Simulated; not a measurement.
All numbers below come from an electronic-structure code, DFT PBE, scalar-relativistic, plane waves, PAW, and for the lanthanide a 4f-in-core norm-conserving potential. Settings: cutoff 690 eV, Γ-centred meshes spaced at most about 0.3 Å⁻¹, and about 0.25 Å⁻¹ or finer for metals (2π included), Gaussian smearing. No spin polarisation.

Each guess is relaxed in cell and atoms at zero pressure, on a coarse mesh first where it starts far from rest and then on a converged one. The steps can't lower the symmetry of the start, but it can rise. Energies are static (0 K, no zero-point motion).

Two unrelaxed guesses for Tb5C:

Guess 1.

```
Tb C
1.0
     4.31363    0.00000    0.00000
    -2.15681    3.73571    0.00000
     0.00000    0.00000    8.84805
Tb C
5 1
Cartesian
  0.0000 0.0000 0.0000
  0.0000 2.4905 0.0000
  2.1568 1.2452 0.0000
  0.0000 0.0000 2.5873
  0.0000 0.0000 6.2607
  0.0000 0.0000 4.4240
```

Guess 2.

```
Tb C
1.0
     6.03128    0.00000    0.00000
    -3.01564    5.22324    0.00000
     0.00000    0.00000    4.71862
Tb C
5 1
Direct
  0.50000 0.00000 0.50000
  0.50000 0.50000 0.50000
  0.00000 0.50000 0.50000
  0.33333 0.66667 0.00000
  0.66667 0.33333 0.00000
  0.00000 0.00000 0.00000
```

Question: Do they relax into the same structure? If not, which is lower?

Answer: No. Guess 1 ends lower, by 0.39 eV/atom. Guess 1: P6/mmm at 23.8 Å³/atom → P6/mmm at 46.2 Å³/atom; Guess 2: P6/mmm at 24.8 Å³/atom → P6/mmm at 32.2 Å³/atom. Counting Tb atoms around C (those within 1.25 times the shortest such distance or 1.15 times the sum of covalent radii, 1.27 where that leaves under three; a plus sign parts nearer from farther groups; the shortest distance is added where it exceeds 1.18 times the sum of covalent radii), the end of guess 1 has C 2 and the end of guess 2 has C 6+12 from 3.5 Å. End of guess 1. Conventional cell: a = 5.639 Å, c = 10.063 Å. Tb on a site of symmetry 6/mmm is surrounded by 2 Tb at 2.97 Å and 6 Tb at 3.26 Å; Tb on a site of symmetry -6m2 is surrounded by 6 Tb at 3.26 Å; around C lie 2 Tb at 2.06 Å; 1 more site not described. End of guess 2. Conventional cell: a = 6.125 Å, c = 5.948 Å. Tb on a site of symmetry mmm is surrounded by 4 Tb at 3.06 Å and 4 Tb at 3.46 Å; around Tb on a site of symmetry -6m2 lie 9 Tb at 3.46–3.54 Å and 3 C at 3.54 Å; around C lie 6 Tb at 3.54 Å and 12 Tb at 4.27 Å.

Ends held by symmetry can be saddle points. Neither end is the lowest form computed: that has space group P-62m (No. 189) and lies 0.76 eV/atom below the better end. Even the lowest of the cells shown lies +1.18 eV/atom against the elements. Some candidate types were left out of the draw beforehand, so a known form may be missing.

The lanthanide is trivalent by construction, without f bands, f moments or other valences. The reference runs of the other elements, and any phases without the lanthanide, used 420 eV, which shifts energies against them by under 10 meV/atom. The lanthanide's reference is the lowest of its hcp, dhcp and fcc cells.
